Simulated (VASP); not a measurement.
Runs of VASP 6.6.1 on CaSe. All rows change the cell; the cell of one of them follows. It takes space group F-43m (No. 216, cubic). Conventional cell: a = 6.710 Å, b = 6.710 Å, c = 6.710 Å, α = 90.00°, β = 90.00°, γ = 90.00°. Ca (site symmetry -43m) is surrounded by 4 Se at 2.91 Å. Se (site symmetry -43m) is surrounded by 4 Ca at 2.91 Å. The cell was built by a generator and needn't be a form met in nature.

```tsv
level	cell	k mesh	smearing	exchange at q = 0	grid for exact exchange (PRECFOCK)	screening parameter	gap on the mesh (eV)	pressure (GPa)
r2SCAN	hydrostatic strain +2.3%	6 × 6 × 6	gaussian 0.01 eV	-	-	-	3.47	(a)
HSE06	epitaxial_xy strain -3.3%	4 × 4 × 4	gaussian 0.01 eV	truncated	Normal	0.2079 1/A	(c)	0.8
r2SCAN	shear_xy strain +1.0%	6 × 6 × 6	gaussian 0.01 eV	-	-	-	3.67	0.2
PBE	hydrostatic strain +2.3%	6 × 6 × 6	fermi-dirac 0.02 eV	-	-	-	(b)	-1.5
```

Alike in all rows: task single point; potentials or basis VASP PAW PBE potentials, release 64 (Ca_sv, Se); no spin polarisation; cutoff (eV) 520.

Task: Estimate the missing entries.

Result: (a) -2.0; (b) 3.00; (c) 3.98.

Caveats: the PAW data sets were made with another functional, which shifts forces and pressure a little (some runs).

A k mesh can miss the band edges, and the runs leave out spin-orbit coupling on Se.

Wall-clock times with 2 atoms in the input: PBE single point, 33 s; r2SCAN single point (2 runs), 81 s to 3.2 min each; HSE06 single point, 21 min. They ran on one MPI rank of Intel Xeon Platinum 8375C (Ice Lake). Launch command: `mpirun -np 1 vasp_std > vasp.out`. Each time covers all that its run computed. The hosts were shared with other jobs, which can slow a run.
